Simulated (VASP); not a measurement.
# Settings for AgBr: self-consistent run

AgBr, molecule in box, 2 atoms in the cell. PBE; PAW potentials Br, Ag (PBE set). VASP 6.6.1. The cell is changed on purpose: last atom moved by 0.08 Å along z.

Wanted: energy within 0.5 meV/atom; forces within 0.003 eV/Å.

What the run is for: forces.

POSCAR:
```
AgBr
1.0
   12.0000000000      0.0000000000      0.0000000000
    0.0000000000     10.0000000000      0.0000000000
    0.0000000000      0.0000000000     11.0000000000
Br Ag
1 1
Direct
    0.5865208300      0.4657700000      0.5500954500
    0.4156458300      0.5384300000      0.4633590900
```

The series start from Plane-wave cutoff (eV): 320; Precision mode (PREC): Accurate; Bands in all (NBANDS): 19; Projection operators (LREAL): Auto, ROPT -0.00025; Placing of the Fermi level (EFERMI): EFERMI=MIDGAP. Each series keeps the choices made before it, and each single choice may use up half of a tolerance.

## Plane-wave cutoff (eV)

| Plane-wave cutoff (eV) | Energy less reference (meV/atom) | Forces, largest deviation (eV/Å) | SCF iterations | Time (s) |
|---|---|---|---|---|
| 250 | 0.81 | 0.0051 | 27 | 35 |
| 290 | -2.30 | 0.0081 | 28 | 45 |
| 320 | -0.89 | 0.0060 | 28 | 48 |
| 380 | 1.11 | 0.0023 | 28 | 61 |
| 450 | 0.22 | 0.0012 | 28 | 81 |
| 560 (reference) | 0.00 | 0.0000 | 27 | 127 |

Chosen: 450, the loosest value from which every tighter one stays within half of the tolerance.

## Precision mode (PREC)

| Precision mode (PREC) | Energy less reference (meV/atom) | Forces, largest deviation (eV/Å) | SCF iterations | Time (s) |
|---|---|---|---|---|
| SingleN | 0.65 | 0.0059 | 27 | 16 |
| Normal | -0.01 | 0.0022 | 28 | 36 |
| Accurate (reference) | 0.00 | 0.0000 | 28 | 81 |

Chosen: Accurate; the one before it in the list is off by more than half of the tolerance.

## Bands in all (NBANDS)

| Bands in all (NBANDS) | Energy less reference (meV/atom) | Forces, largest deviation (eV/Å) | SCF iterations | Time (s) |
|---|---|---|---|---|
| 10 | 0.00 | 0.0000 | 27 | 64 |
| 11 | 0.00 | 0.0000 | 27 | 65 |
| 13 | 0.00 | 0.0000 | 27 | 66 |
| 15 | 0.00 | 0.0000 | 27 | 68 |
| 19 | 0.00 | 0.0000 | 28 | 81 |
| 29 (reference) | 0.00 | 0.0000 | 27 | 83 |

Chosen: 10.

## Projection operators (LREAL)

| Projection operators (LREAL) | Energy less reference (meV/atom) | Forces, largest deviation (eV/Å) | SCF iterations |
|---|---|---|---|
| Auto, ROPT -0.005 | -1.83 | 0.0297 | 27 |
| Auto, ROPT -0.002 | -1.77 | 0.0175 | 27 |
| Auto, ROPT -0.001 | -1.10 | 0.0136 | 27 |
| Auto, ROPT -0.0005 | -0.16 | 0.0014 | 27 |
| Auto, ROPT -0.00025 | -0.16 | 0.0014 | 27 |
| Auto, ROPT -0.0001 | -0.27 | 0.0004 | 27 |
| False (reference) | 0.00 | 0.0000 | 27 |

Chosen: False; the one before it in the list is off by more than half of the tolerance.

## All choices together

| Input | Energy less reference (meV/atom) | Forces, largest deviation (eV/Å) | Time (s) |
|---|---|---|---|
| the program's defaults (naive) | 10.20 | 0.0031 | 8.2 |
| chosen settings | -0.11 | 0.0006 | 64 |
| reference settings throughout | 0.00 | 0.0000 | 141 |

The tolerance is met.

Values of the reference run: Forces: 0.2796, -0.1034, 0.1327, -0.2796, 0.1034, -0.1327 eV/Å.

## The input

INCAR:
```
SYSTEM = AgBr
GGA = PE ; ISMEAR = 0
SIGMA = 0.03 ; LWAVE = .False.
LCHARG = .False. ; ISIF = 0
PREC = Accurate ; LASPH = .True.
LREAL = .False. ; ALGO = Normal
EDIFF = 1E-6 ; NELM = 120
GGA_COMPAT = .False. ; ENCUT = 450
EFERMI = MIDGAP ; NELMDL = -8
NBANDS = 10
```

KPOINTS:
```
k-points
0
Gamma
  1 1 1
```

Commands:
```
cat potpaw_PBE.64/Br/POTCAR potpaw_PBE.64/Ag/POTCAR > POTCAR
mpirun -np 1 vasp_gam > vasp.out
```

The chosen input took VASP 6.6.1 64 s on 1 core (Intel Xeon Platinum 8375C @ 2.90GHz (Ice Lake)), a shared host.

## An input that fails: too few bands

VASP's message: The number of bands is not sufficient to hold all electrons. I am sorry, but this calculation does not make sense. If you want to calculate only selected states, you need to set either EFERMI or EREF. EREF specifies around which energy states are supposed to be calculated. I found NBANDS = 8, NELECT = ….

Changes against the starting input:
```
- NELM = 120
- NBANDS = 19
+ NELM = 94
+ NBANDS = 8
```
